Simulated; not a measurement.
input.yaml

```yaml
crystal:
  lattice:
    - [-2.9444182598, 2.9463248987, 1.5730195324]
    - [2.9463248987, -2.9444182598, 1.5730195324]
    - [2.9790077067, 2.9790077067, -1.5695275197]
  atoms:
    - { symbol: Sb, position: [0.9999743445, 2.56555e-05, 0.0] }
    - { symbol: Sb, position: [0.7500256555, 0.2499743445, 0.5] }
hamiltonian:
  xc: lda
  pseudopotentials:
    kind: paw
    paw:
      Sb: "pseudopotentials/Sb.paw"
basis:
  ecutwfc: 420
  fft_grid_basis: typed
kpoints:
  mp_grid: { grid: [13, 13, 9], shift: [0, 0, 0] }
magnetization:
  spin_polarized: false
scf:
  occupations: { method: fermi_dirac, width: 0.1 }
  lower_state_search: "off"
output:
  stress: true
```

and its output:

```
Warning: the record states the generating functional pbe (its physics header spells it `PBE`), which answers neither for hamiltonian.xc's functional nor for the lda family's — results may be inconsistent (PPs are generated against a specific XC)
Engine: dft, aarch64-unknown-linux-gnu
Pseudopotentials: kind: paw
Pseudopotential: Sb, paw, valence charge 15, recommended cutoff 420 eV (normal) 
Functional definition: SPW92
  exchange = slater_x
  correlation = pw_c
Crystal: 2 atoms, lattice volume = 55.226 Å³
Basis set: ecut = 420 eV, 1111 PW (Γ)
Bands: 19, of which v1, the nominal top of the filled ones, is band 15 counted from 1 (14 counted from 0)
Symmetry: 4 space group operations
Space group: C2/c (ITA 15), of the structure as read, at distance tolerance 3.8e-5 Å
k-points: 413 of 1521
Non-local potential: Sb, projectors of the file, l = 0: 2, l = 1: 2, l = 2: 2, l = 3: 2
PAW form: soft (Blöchl's): semilocal exchange-correlation on the pseudo side does not see the compensation charge
PAW frozen core: Sb, regenerated for the run's functional, and the local potential with it (the file was generated under x = pbe(κ = 0.804, μ = 0.2195149727645171), c = pbe(β = 0.06672455060314922))
PAW one-centre angular grid: Sb, 590 points (default); XC on 64 Gauss nodes
Initial density: superposition of atomic densities (neutral atoms: chi_scale 0, normalization atom), corrected by the library's trained network
Initial wavefunctions: pseudopotential atomic-orbital guess
Functional: x = slater, c = lda
SCF iter   1: F=—  HF=-12671.453056 eV  |F-HF|=—  |Δ(HF+E_count)|=         —  Δρ=6.93e-3  dr2=1.12e-2  ethr=1.77e-3  ⟨swp⟩=5.8  Hψ=39137  notcnv=0
SCF iter   2: F=—  HF=-12671.447997 eV  |F-HF|=—  |Δ(HF+E_count)|=   5.06e-3  Δρ=4.01e-3  dr2=4.03e-3  ethr=3.72e-5  ⟨swp⟩=1.5  Hψ=11514  notcnv=0
SCF iter   3: F=—  HF=-12671.446513 eV  |F-HF|=—  |Δ(HF+E_count)|=   1.48e-3  Δρ=6.92e-4  dr2=2.59e-4  ethr=1.34e-5  ⟨swp⟩=2.0  Hψ=11972  notcnv=0
SCF iter   4: F=—  HF=-12671.446553 eV  |F-HF|=—  |Δ(HF+E_count)|=   3.93e-5  Δρ=9.12e-4  dr2=2.01e-4  ethr=8.64e-7  ⟨swp⟩=2.0  Hψ=14095  notcnv=0
SCF iter   5: F=—  HF=-12671.446395 eV  |F-HF|=—  |Δ(HF+E_count)|=   1.58e-4  Δρ=6.20e-5  dr2=2.72e-6  ethr=6.70e-7  ⟨swp⟩=2.0  Hψ=14060  notcnv=0
SCF iter   6: F=—  HF=-12671.446394 eV  |F-HF|=—  |Δ(HF+E_count)|=   8.22e-7  Δρ=2.14e-5  dr2=2.91e-7  ethr=9.07e-9  ⟨swp⟩=2.1  Hψ=14115  notcnv=0
SCF iter   7: F=-12671.446394 eV  HF=-12671.446394 eV  |F-HF|=2.34e-9  |Δ(HF+E_count)|=   9.49e-8  Δρ=2.97e-6  dr2=4.61e-9  ethr=3.33e-10  ⟨swp⟩=5.0  Hψ=30053  notcnv=0
SCF 1 converged in 7 iterations: F = -12671.446394 eV  dr2 = 4.61e-9
SCF converged after 7 iterations
Free energy (F): -12671.446394 eV
Harris-Foulkes:  -12671.446394 eV  (|F-HF|=2.34e-9)
Internal energy: -12671.409884 eV  (E = F + TS)
E sigma→0 (E₀):  -12671.428139 eV
Entropy (-TS):   -0.036509 eV (-18.255 meV/atom)
Fermi energy:    10.938775 eV
--- Per-component energies (eV) ---
  E_band       = -307.554853
  E_kinetic    = 417.533556
  E_local      = -2986.951937  (includes V_loc(G=0)·N_el)
  E_nonlocal   = 731.976233
  E_hartree    = 1357.122726
  E_xc         = -276.673175
  E_vxc        = -195.818710  (∫ρ·V_xc dr)
  E_paw        = -8852.085436  (= ΣΔE_a)
  E_vpaw       = -988.542368  (= ΣTr[D̂ρ^β])
  E_aug_tail   = -0.000004  (compensation charges beyond the density's cutoff)
  E_ewald      = -3063.449495
  E_core_change = 1.117647  (= ΣΔE_core)
  E_smearing   = -0.036509  (= −TS)
  E_closure    = -0.000000  (closes the sum)
  Σ components = -12671.446394   (vs F -12671.446394, Δ=0.00e0)
--- Stress (GPa, compression-positive) ---
        0.367379      -0.021850       0.011492
       -0.021850       0.367379       0.011492
        0.011492       0.011492      -0.400792
  P = ⅓ Tr σ = 0.1113 GPa (1.113 kbar)
```

Timing: the run behind this (2 atoms in its input) took 11 s of wall time on 2 threads of Arm Neoverse V1. The host was shared, so the time is rough. The program was a development build.
